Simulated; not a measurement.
**Two states of Cr4Cd2SeS7**

```xyz
14
Lattice="-0.0045 5.1336 5.0913 5.1005 0.0034 5.0834 5.0926 5.1178 0.0113" Properties=species:S:1:pos:R:3 pbc="T T T"
Cr    6.4085    6.2692    6.3719
Cr    6.3381    3.9186    3.7970
Cr    3.8563    3.7912    6.2787
Cr    3.7744    6.3085    3.7295
S     4.0279    3.9874    4.0209
S     8.8693    6.6376    6.3672
S     6.2554    6.2983    4.0195
S     6.4639    8.7948    6.5441
S     3.8664    6.1132    6.2620
S     8.8228    8.8177    8.7484
Se    6.3132    3.9687    5.9832
S     6.6592    6.5757    8.6351
Cd    5.0964   10.2090    5.1503
Cd    2.6607    2.4025    2.6287
```

Method: r2SCAN, with U_eff = 6.3 eV on Cr d (all-electron-ortho-atomic projectors); PAW, plane waves to 500 eV, 3×3×3 (shifted by 0, 0.5, 0.5 steps) mesh, gaussian occupations (width 0.0158 eV), atoms fixed.

State A: Cr1 up, Cr2 up, Cr3 down, Cr4 down (collinear spin). State B: Cr1 up, Cr2 up, Cr3 up, Cr4 up (collinear spin).

Task: Which state is lower, and how do they differ?

Result: State B is lower by 28.4 meV an atom at zero smearing.

| state | free energy (meV/atom) | largest moment in a small sphere (μB) | net moment (μB/cell) | gap on mesh (eV) | pressure (GPa) | largest force (eV/Å) |
| --- | --- | --- | --- | --- | --- | --- |
| A | 28.4 | 3.08 | 0.00 | 0.88 | 11.9 | 5.68 |
| B | 0.0 | 3.15 | 12.00 | 0.61 | 11.9 | 5.53 |

Origin: a cell with a point defect, so it need not be a known compound. Caveats: an odd or shifted mesh can miss the band edges, so this level's true gap may be smaller; atoms or cell far from equilibrium.

Cost: of two timed runs behind this (inputs of 14 atoms), the shorter needed 3.7 min of wall time and the longer 4.1 min, on 2 threads (processor not recorded). The program was a development build.
